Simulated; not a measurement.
HfOF2: stable or not

The structure comes from a generated guess, relaxed at this level; another structure or a mixture of phases may lie lower.

The calculation used an electronic-structure code, DFT PBE, scalar-relativistic, plane waves, PAW. The final run on the 4-atom cell used 420 eV, a Γ-centred 6×6×6 mesh, 0.02 eV smearing and no spin polarisation.

```
CELL_PARAMETERS angstrom
4.19223 0.00000 0.00000
0.00000 4.19223 0.00000
0.00000 0.00000 3.96822
ATOMIC_POSITIONS crystal
Hf 0.00000 0.00000 0.00000
O 0.00000 0.00000 0.50000
F 0.50000 0.00000 0.00000
F 0.00000 0.50000 0.00000
```

Energies over the elements count from the elements' standard structures at the same level (F₂, O₂ as molecules), with no fitted energy shifts.

Question: These tests were run: energy against the elements; phonons on a 2×2×2 q mesh. What do they show?

Answer:

```csv
test,result
energy against the elements,−3.531 eV/atom
phonons on a 2×2×2 q mesh,imaginary modes down to 72i cm⁻¹
```

It fails one test: phonons on a 2×2×2 q mesh. So it isn't even a local minimum.

Spin–orbit coupling, which can matter for Hf, is left out. The run for the phonons used a 6×6×6 k mesh.

Wall-clock times, where recorded: PBE single point (4 atoms), 3.2 s; PBE cell relaxation (2 runs, 4 atoms), 18 to 21 s each; PBE phonon run, 12 min. They ran on one thread of Intel Xeon at 2.7 GHz. Each time covers all that its run computed. The hosts were shared, so the times are rough. The program was a development build.
